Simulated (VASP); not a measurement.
# CdSe: RPA energy

CdSe, F-43m (no. 216), 2 atoms in the cell. PBE, RPA; PAW potentials Cd_GW, Se_GW (PBE set).

Procedure: four steps.

## Input

INCAR.step1:
```
SYSTEM = CdSe
  ISMEAR = 0
  SIGMA = 0.05
  EDIFF = 1E-8
  PREC = Accurate
  LASPH = .True.
  LREAL = .False.
  LCHARG = .False.
  ENCUT = 300
  GGA = PE
  LWAVE = .True.
  ALGO = Normal
```

INCAR.step2, as INCAR.step1 but for:
```
- LWAVE = .True.
- ALGO = Normal
+ ALGO = Eigenval
+ NELM = 1
+ LWAVE = .False.
+ PRECFOCK = Fast
+ LHFCALC = .True.
+ AEXX = 1.0
+ ALDAC = 0.0
+ AGGAC = 0.0
+ HFRCUT = -1
```

INCAR.step3:
```
SYSTEM = CdSe
  ISMEAR = 0
  SIGMA = 0.05
  EDIFF = 1E-8
  PREC = Accurate
  LASPH = .True.
  LREAL = .False.
  LCHARG = .False.
  ENCUT = 300
  GGA = PE
  ALGO = Exact
  NELM = 1
  NBANDS = 701
  LWAVE = .True.
```

INCAR.step4:
```
SYSTEM = CdSe
  ISMEAR = 0
  SIGMA = 0.05
  EDIFF = 1E-8
  PREC = Accurate
  LASPH = .True.
  LREAL = .False.
  LCHARG = .False.
  ENCUT = 300
  GGA = PE
  ALGO = ACFDT
  NOMEGA = 12
  NBANDS = 704
  LWAVE = .False.
  PRECFOCK = Fast
  ESF_SPLINES = .True.
```

KPOINTS:
```
k-points
0
Gamma
  2 2 2
```

POSCAR:
```
CdSe
1.0
    0.0000000000      3.0702711986      3.0702711986
    3.0702711986      0.0000000000      3.0702711986
    3.0702711986      3.0702711986      0.0000000000
Cd Se
1 1
Direct
    0.0000000000      0.0000000000      0.0000000000
    0.2500000000      0.2500000000      0.2500000000
```

Commands (each step's output is kept before the next begins):
```
cat potpaw_PBE.64/Cd_GW/POTCAR potpaw_PBE.64/Se_GW/POTCAR > POTCAR
cp INCAR.step1 INCAR
mpirun -np 4 vasp_std > vasp.out
cp INCAR.step2 INCAR
mpirun -np 4 vasp_std > vasp.out
cp INCAR.step3 INCAR
mpirun -np 4 vasp_std > vasp.out
cp INCAR.step4 INCAR
mpirun -np 4 vasp_std > vasp.out
```

## Result

- RPA correlation energy, extrapolated (eV): -23.278
- RPA correlation energy without the interpolated long-wave part (eV): -22.815
- Correlation energy at the largest cutoff (eV): -21.720
- Total energy with exact exchange and no correlation (eV): -9.963
- Total energy in the RPA (eV): -33.241

Correlation energy against the response cutoff (eV per cell); the program extrapolates from these:

| ENCUTGW (eV) | Correlation energy |
|---|---|
| 200 | -21.72 |
| 190.5 | -21.61 |
| 181.4 | -21.48 |
| 172.8 | -21.35 |
| 164.5 | -21.21 |
| 156.7 | -21.05 |
| 149.2 | -20.87 |
| 142.1 | -20.68 |

The starting orbitals have a gap of 0.36 eV on the mesh.

Limits: The cell's absolute correlation energy isn't converged; only differences at like settings carry meaning.

VASP 6.6.1 took 36 s on 4 cores (Intel Xeon Platinum 8488C (Sapphire Rapids)), a shared host.
